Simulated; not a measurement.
# GaN: the cost of one run

Program: an electronic-structure code. Level of theory: DFT PBE+D3(BJ), scalar-relativistic, plane waves, PAW. These are calculated values, not measurements.

3 further runs of the same task are left out: 3 set aside as unsound or not needed.

### Step 1. The structure to begin with

The structure is trigonal, space group P-3m1 (No. 164). The conventional cell has a = 3.207 Å, b = 3.207 Å, c = 17.500 Å, α = 90.00°, β = 90.00°, γ = 120.00°. Ga (site symmetry 3m) has 3 N at 1.85 Å as nearest neighbours. N (site symmetry 3m) has 3 Ga at 1.85 Å as nearest neighbours.

Structure file:

```
CELL_PARAMETERS angstrom
3.20666 0.00000 0.00000
-1.60333 2.77705 0.00000
0.00000 0.00000 17.50000
ATOMIC_POSITIONS crystal
Ga 0.33333 0.66667 0.25714
N 0.66667 0.33333 0.25714
Ga 0.33333 0.66667 0.45714
N 0.00000 0.00000 0.45714
```

This is the geometry of the first run shown, built on a cell relaxed beforehand with the same method.

### Step 2. Plan of the line

Atoms count from 1 in the order of the input.

The upper layer of a bilayer is slid along a line and lifted, both layers rigid.

The axes are (1) slide of the upper layer along the first surface vector, from Ga3 above Ga1: 6 values from 0.00 to 2.67 Å, periodic; (2) distance between the facing planes of atoms: 6 values from 3.50 to 5.30 Å.

Nothing else is relaxed. Energies count from the two layers apart. Points are written as (first, second).

### Step 3. Grid point (0.00 Å, 3.50 Å)

A dipole layer in the vacuum cancels the field that periodic copies would set up if the slab's two faces differ.

The input, input.yaml:

```yaml
crystal:
  lattice:
    - [3.2066588448, 0.0, 0.0]
    - [-1.6033294224, 2.7770480208, 0.0]
    - [0.0, 0.0, 17.5]
  atoms:
    - { symbol: Ga, position: [0.3333333333, 0.6666666667, 0.2571428571] }
    - { symbol: "N", position: [0.6666666667, 0.3333333333, 0.2571428571] }
    - { symbol: Ga, position: [0.3333333333, 0.6666666667, 0.4571428571] }
    - { symbol: "N", position: [0.0, 1.0, 0.4571428571] }
basis:
  ecutwfc: 420
kpoints:
  mp_grid: { grid: [9, 9, 1] }
hamiltonian:
  xc: pbe
  dispersion: d3bj
scf:
  occupations: { method: gaussian, width: 0.05 }
output:
  forces: true
  eigenvalues: true
efield:
  axis: 3
  dipole_correction: true
  ramp_width: 0.04
```

Started as:

```
dft run input.yaml --threads 1 --pin off --max-ram 3072MiB --backend cpu --events-out ev --progress --plain --runs-dir out
```

**Question.** How long does this run take on 1 thread of Intel Xeon 6975P-C (Granite Rapids), shared host, and how much memory does it need?

About 2.1 s, with a peak of 0.37 GiB.
